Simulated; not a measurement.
**Is this CaS structure a true minimum?**

The cell was found from a structure generator's guess, not taken from experiment.

The calculation used DFT PBE, scalar-relativistic, plane waves, PAW. Plane waves to 420 eV, a k mesh through Γ of 12×12×8 on the computed 2-atom cell and Gaussian smearing (0.02 eV); no spin polarisation.

The cell below (2 atoms, space group P-6m2 (No. 187)) is relaxed within its symmetry.

```
Ca S
1.0
     3.91152    0.00000    0.00000
    -1.95576    3.38747    0.00000
     0.00000    0.00000    3.58232
Ca S
1 1
Direct
  0.66667 0.33333 0.00000
  0.33333 0.66667 0.50000
```

For the test a repeat of it with 4 atoms (edges 3.58, 3.91, 6.77 Å) was strained at random (σ = 1.5 % a component), the atoms were moved at random (σ = 0.15 Å), and all was relaxed again on a coarse 4×4×2 mesh (in the run’s order of axes) with 0.10 eV smearing, with no symmetry imposed.

Question: Does it come back?

Answer: It returns, within 1 meV/atom of the unmoved cell on that mesh and with the same symmetry when read at 0.1 Å (Amm2 at 0.01 Å, so small strains and shifts remain). So it is stable against the distortions that fit this cell and that this random move excites. Modes that don't fit the cell aren't tested.

Wall-clock times, where recorded: PBE single point (4 atoms), 1.7 s; PBE cell relaxation (2 runs, 2 to 4 atoms), 12 to 22 s each. They ran on one thread of Intel Xeon Platinum 8488C (Sapphire Rapids). The times give a sense of scale, and aren't a controlled comparison. The hosts were shared with other jobs. The program was a development build.
